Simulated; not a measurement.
This is a single-point calculation with the program on Ga4Bi3P, ordered on the zincblende lattice (I-42m) with 8 atoms a cell; the level of theory is r2SCAN. Cell and atoms come from a relaxation with r2SCAN.

Input (YAML):
```yaml
crystal:
  lattice:
    - [-3.0607783001, 3.0607783001, 6.0986522371]
    - [3.0607783001, -3.0607783001, 6.0986522371]
    - [3.0607783001, 3.0607783001, -6.0986522371]
  atoms:
    - { symbol: P, position: [0.0, 0.0, 0.0] }
    - { symbol: Ga, position: [0.6592573745, 0.6592573745, 0.5510875854] }
    - { symbol: Bi, position: [0.25, 0.75, 0.5] }
    - { symbol: Ga, position: [0.8918302109, 0.3407426255, 0.0] }
    - { symbol: Bi, position: [0.5, 0.5, 0.0] }
    - { symbol: Ga, position: [0.1081697891, 0.1081697891, 0.4489124146] }
    - { symbol: Bi, position: [0.75, 0.25, 0.5] }
    - { symbol: Ga, position: [0.3407426255, 0.8918302109, 0.0] }
kpoints:
  mp_grid: { grid: [6, 6, 6] }
  band_path:
    path:
      - [0.0, 0.0, 0.0]
      - [0.0, 0.0, 0.5]
      - [0.25, 0.25, 0.25]
      - [0.0, 0.5, 0.0]
      - [0.5, 0.5, -0.5]
      - [0.312970337, 0.687029663, -0.312970337]
      - [-0.312970337, 0.312970337, 0.312970337]
      - [-0.125940674, 0.125940674, 0.5]
      - [0.5, 0.5, -0.125940674]
    npoints: 1
hamiltonian:
  xc: r2scan
scf:
  occupations: { method: fermi_dirac, width: 0.02 }
  n_extra_bands: 6
output:
  forces: true
  stress: true
  eigenvalues: true
  write_density: true
  write_potential: true
  elf: true
  volumetric_format: npy
```

Run as `dft run input.yaml --threads 2 --pin off --max-ram 20275MiB --backend cpu --events-out ev --progress --plain --runs-dir out`. Wall time 36 s on 2 threads of AMD EPYC 7R13 Processor (Zen 3), on a shared host, load about 2.2 per core; peak host memory 1.7 GiB.

The output, standing remarks left out:
```
scf.n_extra_bands = 6 over 51 filled bands (N_el = 102.0): the run solves 57 bands
Pseudopotential: P, paw, valence charge 5, recommended cutoff 500 eV (meta_gga)
Pseudopotential: Ga, paw, valence charge 13, recommended cutoff 500 eV (meta_gga)
Pseudopotential: Bi, paw, valence charge 15, recommended cutoff 500 eV (meta_gga)
Functional definition: r2SCAN
Crystal: 8 atoms, lattice volume = 228.538 Å³
Basis set: ecut = 500 eV, 5783 PW (Γ)
Symmetry: 8 space group operations
Space group: I-42m (ITA 121)
k-points: 30 of 216 (time reversal used)
Free energy (F): -53154.226505 eV
Internal energy: -53154.226135 eV  (E = F + TS)
E sigma→0 (E₀):  -53154.226320 eV
Entropy (-TS):   -0.000370 eV (-0.046 meV/atom)
Fermi energy:    7.630640 eV
--- Per-component energies (eV) ---
  E_band       = -714.445284
  E_kinetic    = 1434.080776
  E_local      = -13786.086110
  E_nonlocal   = 3416.762027
  E_hartree    = 5765.005328
  E_xc         = -725.359621
  E_vxc        = -766.124658
  E_paw        = -40656.173484
  E_vpaw       = -2591.101245
  E_vtau       = 48.014867
  E_ewald      = -8602.377596
  E_core_change = -0.076480
  E_smearing   = -0.000370
--- Forces (eV/Å), atoms counted from 1 ---
  atom   1  P       0.00000      0.00000      0.00000
  atom   2  Ga      0.00051      0.00051      0.00408
  atom   3  Bi      0.00000      0.00000      0.00000
  atom   4  Ga    -0.00051      0.00051    -0.00408
  atom   5  Bi      0.00000      0.00000      0.00000
  atom   6  Ga    -0.00051    -0.00051      0.00408
  atom   7  Bi      0.00000      0.00000      0.00000
  atom   8  Ga      0.00051    -0.00051    -0.00408
--- Stress (GPa, compression-positive) ---
       -0.029640       0.000000       0.000000
        0.000000      -0.029640       0.000000
        0.000000       0.000000      -0.030192
  P = ⅓ Tr σ = -0.0298 GPa (-0.298 kbar)
```

Levels at the listed points, from bands.tsv (eV from the Fermi energy, bands near the gap, counted from 0):
```tsv
# k_distance	band_46	band_47	band_48	band_49	band_50	band_51	band_52	band_53	band_54
# fermi_ev = 7.630640
# [0, 0, 0] at k_distance = 0.000000
# [0, 0, 0.5] at k_distance = 0.725777
# [0.25, 0.25, 0.25] at k_distance = 0.983341
# [0, 0.5, 0] at k_distance = 1.496543
# [0.5, 0.5, -0.5] at k_distance = 2.070751
# [0.312970337, 0.687029663, -0.312970337] at k_distance = 2.454687
# [-0.312970337, 0.312970337, 0.312970337] at k_distance = 3.031052
# [-0.125940674, 0.125940674, 0.5] at k_distance = 3.414988
# [0.5, 0.5, -0.125940674] at k_distance = 3.991353
# levels_relative_to = fermi_ev
0.000	-2.545	-2.545	-0.797	-0.016	-0.016	-0.011	1.126	1.183	3.024
0.726	-1.646	-1.206	-0.846	-0.827	-0.694	0.137	0.280	1.713	2.385
0.983	-1.990	-1.550	-1.550	-0.827	-0.716	0.871	1.447	1.589	1.589
1.497	-2.447	-2.140	-2.019	-1.659	-0.918	2.206	2.252	2.666	2.768
2.071	-2.412	-1.798	-1.798	-1.328	-1.328	1.015	1.188	1.209	1.297
2.455	-2.659	-2.140	-1.990	-1.314	-0.820	1.303	1.979	2.092	2.425
3.031	-2.659	-2.140	-1.990	-1.314	-0.820	1.303	1.979	2.092	2.425
3.415	-1.743	-1.537	-1.391	-1.265	-0.813	0.653	0.818	2.409	2.963
3.991	-1.743	-1.537	-1.391	-1.265	-0.813	0.653	0.818	2.409	2.963
```
In order the rows are Γ, X, P, N, M, S, S₀, R, G.

Planar averages along the third cell vector, from rho_z.tsv and v_z.tsv (valence density with its augmentation; electrostatic potential energy of an electron, of which only differences have a meaning):
```csv
z (Å),ρ (e/Å³),v_es (eV)
0.00,0.952,0.79
0.25,0.826,1.07
0.50,0.578,1.89
0.75,0.383,3.18
1.00,0.270,4.74
1.25,0.205,6.26
1.37,0.184,6.88
1.62,0.161,7.67
1.87,0.158,7.79
2.12,0.172,7.30
2.37,0.214,6.29
2.62,0.307,4.75
2.87,0.470,2.91
3.12,0.674,1.19
3.37,0.829,-0.06
3.61,0.883,-0.70
3.74,0.886,-0.78
3.99,0.866,-0.46
4.24,0.764,0.50
4.49,0.572,2.01
4.74,0.380,3.84
4.99,0.253,5.58
5.24,0.188,6.86
5.48,0.162,7.61
5.73,0.157,7.81
5.98,0.170,7.36
6.11,0.184,6.88
6.36,0.233,5.53
6.61,0.318,3.94
6.86,0.469,2.48
7.10,0.704,1.41
7.35,0.918,0.86
```

r2SCAN gives a gap of zero: filled and empty bands touch at Γ. The gap is the least over the mesh and the extra points. The mean stress is close to zero (-0.03 GPa).

Simulation only: spin-unpolarised, and no claim that this is the phase found in nature.

Spin-orbit coupling is left out; in compounds of Pb, Bi, Tl or Hg it can lower a gap by up to about 1 eV, split its edges or invert the bands.
